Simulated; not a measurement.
## A trial form of Bi₂S₃

Level of theory: DFT PBE, scalar-relativistic, plane waves, PAW. Cutoff 420 eV, Gaussian smearing, Γ-centred meshes. Cell and atoms relax first on a coarse mesh, the cell is then made exact in the group found at 0.06 to 0.08 Å, and last on a converged mesh; the steps can't lower the symmetry of their start. No spin polarisation.

The guess for Bi₂S₃ was made by a generator: species swapped into a database cell of Mg2Sb3 (P-3m1, No. 164), with Bi on the Mg sites and S on the Sb sites. The dimensions are guesses.

```
CELL_PARAMETERS angstrom
4.80189 0.00000 0.00000
-2.40094 4.15856 0.00000
0.00000 0.00000 7.66026
ATOMIC_POSITIONS crystal
Bi 0.33333 0.66667 0.16483
Bi 0.66667 0.33333 0.83517
S 0.33333 0.66667 0.58027
S 0.66667 0.33333 0.41973
S 0.00000 0.00000 0.00000
```

Formation energies are uncorrected and refer to the elements' standard structures at the same level.

Question: Where does the relaxation end?

Answer: The symmetry stays P-3m1 (No. 164). The volume per atom shrinks by 3.1 %, from 30.6 to 29.6 Å³. The shortest distance goes from 3.03 Å (S–S) to 2.75 Å (Bi–S). The ratio c/a of the conventional cell changes by a factor of 1.61. Conventional cell: a = 4.056 Å, c = 10.402 Å. Bi has 3 S at 2.75 Å and 3 S at 3.00 Å; S on a site of symmetry 3m is surrounded by 3 Bi at 2.75 Å; around S on a site of symmetry -3m lie 6 Bi at 3.00 Å.

```
Bi S
1.0
     4.05582    0.00000    0.00000
    -2.02791    3.51244    0.00000
     0.00000    0.00000   10.40182
Bi S
2 3
Direct
  0.33333 0.66667 0.18063
  0.66667 0.33333 0.81937
  0.33333 0.66667 0.68138
  0.66667 0.33333 0.31862
  0.00000 0.00000 0.00000
```

Question: Give its energy and gap.

Answer: The formation energy is −0.358 eV/atom and the gap on the 12×12×4 mesh of the 5-atom cell is 1.07 eV.

A negative formation energy is needed for stability but isn't enough: competing phases decide.

The last run used Gaussian smearing of 0.02 eV. Weakly bound directions are ill-defined at this level, which has no dispersion term. Spin–orbit coupling, which can matter for Bi, is left out. Kohn–Sham gaps at this level usually fall short of measured ones. The missing spin–orbit coupling can work the other way here. The reference form of S is held partly by dispersion forces, which this level lacks. A later test with randomly moved atoms came back to the same energy, though modes that don't fit the test's cell weren't probed.

Of two of the runs behind this (PBE cell relaxation; inputs of 5 atoms), the shorter took 31 s of wall time and the longer 2.5 min, on one thread of Arm Neoverse V1. Launch command: `dft run input.yaml --threads 1 --pin off --max-ram 2560MiB --backend cpu --events-out ev --progress --plain --runs-dir out`. The hosts were shared with other jobs. The program was a development build.
